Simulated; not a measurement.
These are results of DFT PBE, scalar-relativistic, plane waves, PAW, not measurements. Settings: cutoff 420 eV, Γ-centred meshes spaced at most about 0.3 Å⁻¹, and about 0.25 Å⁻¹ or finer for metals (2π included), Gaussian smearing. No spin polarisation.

All energies are static (0 K, no zero-point motion).

Question: Which of these relaxed structures of Ti2WC3 is the lowest in energy?
1.

```
CELL_PARAMETERS angstrom
5.18108 0.00000 0.00000
-2.59054 4.48695 0.00000
0.00000 0.00000 2.77565
ATOMIC_POSITIONS crystal
Ti 0.66667 0.33333 0.00000
Ti 0.33333 0.66667 0.00000
W 0.00000 0.00000 0.00000
C 0.00000 0.68036 0.50000
C 0.68036 0.00000 0.50000
C 0.31965 0.31965 0.50000
```

2.

```
CELL_PARAMETERS angstrom
2.98598 0.00000 0.00000
-1.49299 2.58594 0.00000
0.00000 0.00000 8.30274
ATOMIC_POSITIONS crystal
Ti 0.00000 0.00000 0.83682
Ti 0.00000 0.00000 0.16318
W 0.00000 0.00000 0.50000
C 0.66667 0.33333 0.00000
C 0.66667 0.33333 0.33786
C 0.66667 0.33333 0.66214
```

Answer: 2. The other, cell 1, lies 52 meV/atom higher. Forms: cell 2 P-6m2; cell 1 P-62m. Counting C atoms around Ti and W (those within 1.25 times the shortest such distance or 1.15 times the sum of covalent radii): cell 2 has Ti 6, W 6; cell 1 has Ti 6, W 6. Both come from invented guesses. The lowest form computed isn't among them: it has Ti and W ordered on rock salt sites, space group P-3m1 (No. 164), 10.2 Å³/atom and lies 0.43 eV/atom below the best shown.

These runs have no spin–orbit coupling, which can matter for W. Cells relaxed within their symmetry can be saddle points. Some candidate types were left out of the draw beforehand, so a known form may be missing.
